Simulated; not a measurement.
# EuF2 (fluorite structure)

All numbers are calculated (PBE+U, U = 8.0 eV, J = 0.5 eV (Liechtenstein form) on Eu f, fully localised double counting, collinear spin, scalar-relativistic, 420 eV, PAW set soft_2, 6×6×6 mesh, Gaussian smearing of 0.05 eV) with a plane-wave PAW code.

```xyz
3
Lattice="0.0000 2.8980 2.8980 2.8980 0.0000 2.8980 2.8980 2.8980 0.0000" Properties=species:S:1:pos:R:3 pbc="T T T"
Eu    0.0000    0.0000    0.0000
F     1.4490    1.4490    1.4490
F     4.3470    4.3470    4.3470
```

The structure type is one reported for this compound, at the reported volume.

Cell and atoms stay fixed. Atoms count from 1 in the text and from 0 in parts of the program's output.

Two runs on this cell converged from different starts. The ends of their outputs, energies left out (λ are the eigenvalues of a shell's occupation matrix):

Run A:

```
Magnetization: 7.0000 μB (19.0000 up, 12.0000 down)
Absolute magnetization: 7.0605 μB (∫|ρ↑−ρ↓|, with the PAW one-centre terms)
Per-site moments (μB) at R_I (Å): [(6.76800, 1.03527), (-0.00525, 1.03527), (-0.00525, 1.03527)]
Fermi energy:    10.010357 eV
--- Forces (eV/Å), atoms counted from 1 ---
  atom   1  Eu     0.00000000     0.00000000     0.00000000
  atom   2  F      0.00000000     0.00000000     0.00000000
  atom   3  F      0.00000000     0.00000000     0.00000000
--- Stress (GPa, compression-positive) ---
        4.400858       0.000000       0.000000
        0.000000       4.400858       0.000000
        0.000000       0.000000       4.400858
  P = ⅓ Tr σ = 4.4009 GPa (44.009 kbar)
--- Löwdin populations: 3 sites ---
  site symbol       q [e]    m [muB]
     0     Eu     16.1445     7.0109
     1      F      7.4072    -0.0077
     2      F      7.4072    -0.0077
--- Occupation matrices: 1 shell (run DFT+U table (all-electron-ortho-atomic); ε = 1.38e-4) ---
  Eu0 f_4F up     Tr n = 6.9935  λ = 0.999 0.999 0.999 0.999 1.000 1.000 1.000
  Eu0 f_4F dn     Tr n = 0.0187  λ = 0.002 0.002 0.002 0.002 0.002 0.002 0.006
```

Run B:

```
Magnetization: 5.0000 μB (18.0000 up, 13.0000 down)
Absolute magnetization: 5.0434 μB (∫|ρ↑−ρ↓|, with the PAW one-centre terms)
Per-site moments (μB) at R_I (Å): [(4.85309, 1.03527), (-0.00388, 1.03527), (-0.00388, 1.03527)]
Fermi energy:    11.099641 eV
--- Forces (eV/Å), atoms counted from 1 ---
  atom   1  Eu     0.00000000     0.00000000     0.00000000
  atom   2  F      0.00000000     0.00000000     0.00000000
  atom   3  F      0.00000000     0.00000000     0.00000000
--- Stress (GPa, compression-positive) ---
        4.057837       0.000000       0.000000
        0.000000       3.854169       0.000000
        0.000000       0.000000       4.240651
  P = ⅓ Tr σ = 4.0509 GPa (40.509 kbar)
--- Löwdin populations: 3 sites ---
  site symbol       q [e]    m [muB]
     0     Eu     16.1464     5.0074
     1      F      7.4057    -0.0047
     2      F      7.4057    -0.0047
--- Occupation matrices: 1 shell (run DFT+U table (all-electron-ortho-atomic); ε = 2.00e-2, under-converged) ---
  Eu0 f_4F up     Tr n = 5.9964  λ = 0.002 0.998 0.999 0.999 0.999 1.000 1.000
  Eu0 f_4F dn     Tr n = 1.0113  λ = 0.002 0.002 0.002 0.002 0.002 0.007 0.994
```

Task: Which run lies higher in energy, by how much, and why?

Result: Run B, by 953.4 meV/atom. Run B has a gap of 1.10 eV and a whole-number cell moment of 5 μB, as a collinear insulator must have; run A has a gap of 3.21 eV and a whole-number cell moment of 7 μB, as a collinear insulator must have. Run B kept 8 symmetry operations, run A 48. Flag on run B: occupations loosely converged. On Eu1, N↑ − N↓ is 4.99 in size in run B against 6.97 in run A: with fewer parallel spins, run B lacks part of the exchange energy behind Hund's first rule. The Hubbard term of the energy is 0.09 eV per cell in run A and -0.39 eV in run B. Of the difference of 2.86 eV per cell, the Hubbard term gives -0.48 eV and all other terms 3.34 eV, so the other terms decide the order against the Hubbard term. In the Liechtenstein form the double counting takes out a Hund's exchange of the size of J, which can exceed what the functional holds; that favours the lower spin, so the cost of lowering it is probably understated. The other terms are taken on each state's own density, so they aren't the result of a run without U.

With one Eu ion in the cell, Eu moments can't oppose each other.

In the lower state the fixed cell carries a pressure of 4.4 GPa (the cell is smaller than this level of theory would relax to); relaxing would change energies and could change the order of close states.

Run B started from: random orbitals: single harmonics, lower spin (6+1 electrons), moments Eu1 5.00 μB, occupations held for 12 iterations. Run A started from atoms, default search, moments Eu1 7.00 μB. At this level the cell was started in 6 ways. Run A holds the lowest state found for this cell, which doesn't make it the ground state. In the lowest free state the Eu 4f shell holds 7.01 electrons, the count of the divalent ion that the formula's charges ask for. Spin–orbit coupling is left out. U wasn't fitted or computed for this material, so the results show what this U gives and needn't match the real solid. The program marks an occupation table as loosely converged. A gap on the mesh alone may shrink between mesh points.

Time and hardware: 11 timed runs behind this (inputs of 3 atoms) took 2 to 27 s of wall time each (median 2.5 s), on 2 threads of Intel Xeon 6975P-C (Granite Rapids). Launch command: `dft run input.yaml --threads 2 --pin off --max-ram 3072MiB --backend cpu --events-out ev --progress --plain --runs-dir out`. The hosts were shared, and the program was a development build.
